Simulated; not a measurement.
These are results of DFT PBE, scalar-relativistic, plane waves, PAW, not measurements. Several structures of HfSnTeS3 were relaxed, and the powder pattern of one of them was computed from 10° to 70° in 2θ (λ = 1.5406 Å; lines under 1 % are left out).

Cu Kα1 powder pattern (kinematic, no thermal factors).
```tsv
2θ (°)	relative intensity
14.44	100
17.52	2
22.78	18
25.15	71
29.12	6
30.81	21
34.18	20
35.47	16
38.48	17
38.84	18
42.91	19
43.97	32
44.30	14
46.52	4
47.99	9
51.62	13
53.61	14
53.89	4
54.94	2
56.57	2
57.12	6
57.99	13
60.36	1
60.81	3
62.86	3
63.38	3
64.19	14
66.19	4
66.44	4
68.82	5
69.31	1
```

**Question.** Which structure gives it?
A.

```cif
data_structure
_symmetry_space_group_name_H-M 'Pmmm'
_symmetry_Int_Tables_number 47
_cell_length_a 3.8810
_cell_length_b 4.7443
_cell_length_c 8.4476
_cell_angle_alpha 90.000
_cell_angle_beta 90.000
_cell_angle_gamma 90.000
_cell_volume 155.54
loop_
_atom_site_label
_atom_site_type_symbol
_atom_site_symmetry_multiplicity
_atom_site_Wyckoff_symbol
_atom_site_fract_x
_atom_site_fract_y
_atom_site_fract_z
_atom_site_occupancy
Hf1 Hf 1 a 0.00000 0.00000 0.00000 1
Sn1 Sn 1 d 0.50000 0.00000 0.50000 1
Te1 Te 1 f 0.50000 0.50000 0.00000 1
S1 S 2 q 0.00000 0.00000 0.71296 1
S2 S 1 h 0.50000 0.50000 0.50000 1
```

B.

```cif
data_structure
_symmetry_space_group_name_H-M 'Immm'
_symmetry_Int_Tables_number 71
_cell_length_a 5.7538
_cell_length_b 5.8945
_cell_length_c 9.9109
_cell_angle_alpha 90.000
_cell_angle_beta 90.000
_cell_angle_gamma 90.000
_cell_volume 336.14
loop_
_atom_site_label
_atom_site_type_symbol
_atom_site_symmetry_multiplicity
_atom_site_Wyckoff_symbol
_atom_site_fract_x
_atom_site_fract_y
_atom_site_fract_z
_atom_site_occupancy
Hf1 Hf 2 c 0.50000 0.50000 0.00000 1
Sn1 Sn 2 b 0.50000 0.00000 0.00000 1
Te1 Te 2 a 0.00000 0.00000 0.00000 1
S1 S 4 i 0.00000 0.00000 0.73909 1
S2 S 2 d 0.00000 0.50000 0.00000 1
```

C.

```cif
data_structure
_symmetry_space_group_name_H-M 'P-6m2'
_symmetry_Int_Tables_number 187
_cell_length_a 7.0771
_cell_length_b 7.0771
_cell_length_c 5.0576
_cell_angle_alpha 90.000
_cell_angle_beta 90.000
_cell_angle_gamma 120.000
_cell_volume 219.38
loop_
_atom_site_label
_atom_site_type_symbol
_atom_site_symmetry_multiplicity
_atom_site_Wyckoff_symbol
_atom_site_fract_x
_atom_site_fract_y
_atom_site_fract_z
_atom_site_occupancy
Hf1 Hf 1 b 0.00000 0.00000 0.50000 1
Sn1 Sn 1 e 0.66667 0.33333 0.00000 1
Te1 Te 1 f 0.66667 0.33333 0.50000 1
S1 S 3 j 0.87043 0.12957 0.00000 1
```

**Answer.** C. Its strongest line, at 2θ = 14.44°, has d = λ/(2 sin θ) = 6.129 Å and is the (1 0 0) reflection of the conventional P-6m2 cell with a = 7.077 Å, c = 5.058 Å. The others have their strongest lines at 31.6° (A); 17.9° (B).

The cells needn't be stable.
